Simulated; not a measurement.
Method: LDA, no spin polarisation; PAW, plane waves to 420 eV, 4×4×3 Γ-centred mesh, tetrahedron occupations, atoms fixed.

Computed maps in the lattice plane spanned by a (left to right, 4.84 Å, 15 points from zero) and b (bottom to top, 4.82 Å, 15 points from zero), 90° apart, at height 0.514 along c. The fields are smooth PAW ones with compensation charges, not the true ones near nuclei.

Valence density. Digits on a logarithmic scale: 0 up to 0.03 e/Å³, each further digit a factor of 1.6, 9 from 1.3 e/Å³ up:
```
467887544555433
689999754333334
799999864333334
799999964333334
699999854322234
579999643333233
456776543343333
344554445555433
333444456898653
333344569999964
333344589999975
333344689999985
333444579999975
334444568999864
345665556777643
```

ELF. Ten even steps from '0' (0.12) to '9' (0.79):
```
123433100122100
235554310011001
246775421000011
356985421001112
245665321000012
234554210000001
122332100011000
012221001222100
001111112343310
011221224555421
112222235686532
112222235797532
011211235666531
011211123455321
012221012333210
```

**Question.** The cell is SrSn2Hg2. Which atoms lie within 0.2 Å of this plane, and where (fractions of a and b)?

**Answer.** Hg at (0.67, 0.21), Hg at (0.22, 0.75). The whole cell:
```
Sr Sn Hg
1.0
     0.00673    4.83684    0.00202
     4.82324    0.00673   -0.00750
     2.42441    2.41925   -6.07774
Sr Sn Hg
1 2 2
Direct
  0.97568 0.99846 0.01267
  0.38358 0.32631 0.27228
  0.57318 0.62162 0.79199
  0.66782 0.21306 0.51427
  0.22460 0.74871 0.50511
```

Origin: a cell with some sites substituted, so it need not be a known compound. Caveats: empty levels are not fully converged; the k mesh is coarse if the cell is a metal; atoms or cell far from equilibrium.

The run behind this (5 atoms in its input) took 17 s (wall time) on 2 threads (processor not recorded). The command was `dft run input.yaml --threads 2 --pin off --max-ram 2560MiB --backend cpu --events-out ev --progress --plain --runs-dir out`. The program was a development build.
